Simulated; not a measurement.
Polymorphs of Sc5S

The calculation used an electronic-structure code, DFT PBE, scalar-relativistic, plane waves, PAW. Settings: cutoff 420 eV, Γ-centred meshes spaced at most about 0.3 Å⁻¹, and about 0.25 Å⁻¹ or finer for metals (2π included), Gaussian smearing. Spin is collinear in cells that carry moments; the others ran without spin or lost their moments.

The zero of energy is the elements' standard structures at the same level; no fitted shifts are applied.

All energies are static (0 K, no zero-point motion). Only the structures computed here compete, so a lower one can exist. For metals, differences of a few meV/atom aren't resolved. A magnetic state wasn't ruled out in cells without spin, among them P-3m1 at 23.1 Å³/atom, P-6m2, I4/m, P4/mmm. The reference form of S is held partly by dispersion forces, which this level lacks. Another magnetic order may lie lower.

Invented guesses were relaxed alike, and ends that match in structure, energy and magnetic state were merged. ΔE counts from the first row. Coordination counts Sc atoms around S (those within 1.25 times the shortest such distance or 1.15 times the sum of covalent radii).

| # | reached from | type and space group | atoms | Å³/atom | coordination | ΔE (meV/atom) | gap on mesh (eV) | moments |
| --- | --- | --- | --- | --- | --- | --- | --- | --- |
| 1 | a cell proposed by chemical analogy | P-3m1 (No. 164) | 6 | 23.1 | S 6 | 0 | 0.00 | none |
| 2 | a cell proposed by chemical analogy | P-6m2 (No. 187) | 6 | 22.9 | S 6 | 1 | 0.00 | none |
| 3 | a cell proposed by chemical analogy | I4/m (No. 87) | 6 | 23.4 | S 6 | 31 | 0.00 | none |
| 4 | Hf5Pb type (P4/mmm) | P4/mmm (No. 123) | 6 | 22.0 | S 8 | 118 | 0.00 | none |
| 5 | random cell | P-3m1 (No. 164) | 6 | 23.6 | S 6 | 133 | 0.00 | parallel, 0.4 μB |

The first two are tied within the noise. The first: Space group P-3m1 (No. 164), trigonal, a = 3.408 Å, c = 13.779 Å. Sc on a site of symmetry 3m has 3 S at 2.55 Å and 9 Sc at 3.31–3.41 Å; Sc on a second site of symmetry 3m has 12 Sc at 3.27–3.41 Å; Sc on a site of symmetry -3m is surrounded by 12 Sc at 3.27–3.41 Å; S is surrounded by 6 Sc at 2.55 Å. Its energy over the elements is −0.57 eV/atom. Whether it is stable depends on the other phases of the system, which aren't compared here. An observed structure of this formula, if there is one, may be missing.

```cif
data_structure
_symmetry_space_group_name_H-M 'P-3m1'
_symmetry_Int_Tables_number 164
_cell_length_a 3.4080
_cell_length_b 3.4080
_cell_length_c 13.7790
_cell_angle_alpha 90.000
_cell_angle_beta 90.000
_cell_angle_gamma 120.000
_cell_volume 138.60
loop_
_atom_site_label
_atom_site_type_symbol
_atom_site_symmetry_multiplicity
_atom_site_Wyckoff_symbol
_atom_site_fract_x
_atom_site_fract_y
_atom_site_fract_z
_atom_site_occupancy
Sc1 Sc 2 d 0.66667 0.33333 0.88284 1
Sc2 Sc 2 d 0.33333 0.66667 0.68974 1
Sc3 Sc 1 b 0.00000 0.00000 0.50000 1
S1 S 1 a 0.00000 0.00000 0.00000 1
```

The second: Space group P-6m2 (No. 187), hexagonal, a = 3.396 Å, c = 13.761 Å. Sc on a site of symmetry 3m is surrounded by 3 S at 2.61 Å and 10 Sc at 3.27–3.44 Å; Sc on a second site of symmetry 3m is surrounded by 12 Sc at 3.21–3.40 Å; Sc on a site of symmetry -6m2 is surrounded by 12 Sc at 3.21–3.40 Å; S has 6 Sc at 2.61 Å. Counting Sc atoms around S, the first and the second both have S 6. Cells relaxed within their symmetry can be saddle points.

```cif
data_structure
_symmetry_space_group_name_H-M 'P-6m2'
_symmetry_Int_Tables_number 187
_cell_length_a 3.3963
_cell_length_b 3.3963
_cell_length_c 13.7612
_cell_angle_alpha 90.000
_cell_angle_beta 90.000
_cell_angle_gamma 120.000
_cell_volume 137.47
loop_
_atom_site_label
_atom_site_type_symbol
_atom_site_symmetry_multiplicity
_atom_site_Wyckoff_symbol
_atom_site_fract_x
_atom_site_fract_y
_atom_site_fract_z
_atom_site_occupancy
Sc1 Sc 2 h 0.33333 0.66667 0.87502 1
Sc2 Sc 2 g 0.00000 0.00000 0.31504 1
Sc3 Sc 1 d 0.33333 0.66667 0.50000 1
S1 S 1 a 0.00000 0.00000 0.00000 1
```
